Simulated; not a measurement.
Theory: DFT PBE, scalar-relativistic, plane waves, PAW. Settings: cutoff 420 eV, Γ-centred meshes spaced at most about 0.3 Å⁻¹, and about 0.25 Å⁻¹ or finer for metals (2π included), Gaussian smearing. Collinear spin in cells that started with moments and kept them past the coarse steps, no spin elsewhere.

All energies are static (0 K, no zero-point motion).

Compare these two cells of Mg3NiSe4, each relaxed at this level.

A. (site moments under 0.1 μB)

```
Mg Ni Se
1.0
     3.82846    0.00000    0.00000
     0.00000    3.82846    0.00000
     0.00000    0.00000   10.66755
Mg Ni Se
3 1 4
Direct
  0.00000 0.00000 0.74269
  0.50000 0.50000 0.00000
  0.00000 0.00000 0.25731
  0.50000 0.50000 0.50000
  0.00000 0.00000 0.00000
  0.50000 0.50000 0.26724
  0.00000 0.00000 0.50000
  0.50000 0.50000 0.73276
```

B. (site moments Ni 1.2; Se 0.2 (×2) μB)

```
Mg Ni Se
1.0
     3.84151    0.00000    0.00000
    -1.92076    3.32685    0.00000
     0.00000    0.00000   12.40834
Mg Ni Se
3 1 4
Direct
  0.00000 0.00000 0.50000
  0.00000 0.00000 0.23893
  0.00000 0.00000 0.76107
  0.00000 0.00000 0.00000
  0.33333 0.66667 0.10752
  0.66667 0.33333 0.89248
  0.33333 0.66667 0.63058
  0.66667 0.33333 0.36942
```

Problem. Which would you expect to be lower, and how large is the difference?

Solution. B is lower, by 17 meV/atom. A has Mg and Ni ordered on rock salt sites, space group P4/mmm (No. 123), 19.5 Å³/atom and no gap on its mesh; B has Mg and Ni ordered on nickel arsenide sites, space group P-3m1 (No. 164), 19.8 Å³/atom and a gap of 0.17 eV. Counting Se atoms around Mg and Ni (those within 1.25 times the shortest such distance or 1.15 times the sum of covalent radii, 1.27 where that leaves under three; a plus sign parts nearer from farther groups), A has Mg 6, Ni 2+4 and B has Mg 6, Ni 6. Their magnetic states differ too, which can make part of the margin. In A, around Mg on a site of symmetry 4mm lie 6 Se at 2.59–2.74 Å; Ni is surrounded by 2 Se at 2.48 Å and 4 Se at 2.71 Å; Se on a site of symmetry 4/mmm has 6 Mg at 2.71–2.74 Å; 3 more sites not described. In B, Mg on a site of symmetry -3m is surrounded by 6 Se at 2.75 Å and 2 Mg at 3.24 Å; around Ni lie 6 Se at 2.59 Å and 2 Mg at 2.96 Å; around Se on its first site lie 3 Ni at 2.59 Å and 3 Mg at 2.75 Å; 2 more sites not described. Both come from invented guesses. A third cell relaxed alike, in P-4m2, lies 11 meV/atom below the lower of the two.

Kohn–Sham gaps at this level usually fall short of measured ones. No Hubbard U is applied to the 3d shell of Ni. Another magnetic order may lie lower. Cells relaxed within their symmetry can be saddle points.

The preference for B probably owes much to nickel's local environment. With Mg(II) and Se(-II), the composition implies Ni(II), a d8 ion, which in a regular octahedron has a filled t2g set and two parallel eg spins. B fits this picture: it has six equal Ni–Se distances, and exchange splitting can separate filled from empty eg states and so open the gap. The Ni moment lies below the ideal spin-only value, as expected when the eg states mix with Se p, which also carries some of the spin.

In A, nickel shares flat layers with selenium, whose in-plane spacing is tied to that of the larger Mg ions. Four Ni–Se contacts are therefore stretched to 2.71 Å, while the two axial ones contract to 2.48 Å. B's face-sharing octahedra bring cations closer together, an electrostatic cost that the other terms must outweigh. The absence of a gap in A doesn't show that the rock salt ordering would stay metallic with a high-spin Ni(II) state. Neither cell is the ground state, since the P-4m2 cell lies lower.

Cost: 3 of the runs behind this (PBE cell relaxation; inputs of 8 atoms) took 10 to 21 min of wall time each, on one thread of Intel Xeon at 2.5 GHz (Skylake/Cascade Lake). Launch command: `dft run input.yaml --threads 1 --pin off --max-ram 2560MiB --backend cpu --events-out ev --progress --plain --runs-dir out`. The hosts were shared, and the program was a development build.
